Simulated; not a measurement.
**Phonons of YN (CsCl-type structure)**

Level of theory: DFT, PBEsol, scalar-relativistic, no spin polarisation; plane waves to 420 eV with PAW datasets, Gaussian smearing of 0.15 eV; PAW files: the program's generated set soft_2.

```
Y N
1.0
     2.95823    0.00000    0.00000
     0.00000    2.95823    0.00000
     0.00000    0.00000    2.95823
Y N
1 1
Direct
  0.00000 0.00000 0.00000
  0.50000 0.50000 0.50000
```

This is a trial structure; measured cells of the compound in the Crystallography Open Database are in space group Fm-3m (rock salt).

Force constants come from finite displacements in a 3×3×3 supercell (the unit cell's 12×12×12 k-mesh, folded to it); the long-range dipole term is not included. Points in reciprocal vectors of this cell: Γ = (0.000, 0.000, 0.000), X = (0.000, 0.500, 0.000), M = (0.500, 0.500, 0.000), R = (0.500, 0.500, 0.500).

Frequencies at the named points (cm⁻¹, imaginary ones negative):
```
point                   ω (cm⁻¹)
    Γ       -209 -209 -209 0 0 0
    X  -155 -155 167 167 287 587
    M  -248 -167 224 224 445 445
    R    210 210 210 477 477 477
```

Task: Is the structure dynamically stable along this path, and where does the spectrum end?

Result: No: a branch is imaginary, down to 248i cm⁻¹ at M. The highest frequency is 587 cm⁻¹, at X. Points that don't fit the supercell are interpolated.

The crystal is a metal or nearly so; low and unstable modes depend on mesh and smearing.

Run time: 3.3 min on 4 threads of Arm Neoverse V1, on a shared host, peak memory 4.4 GiB.
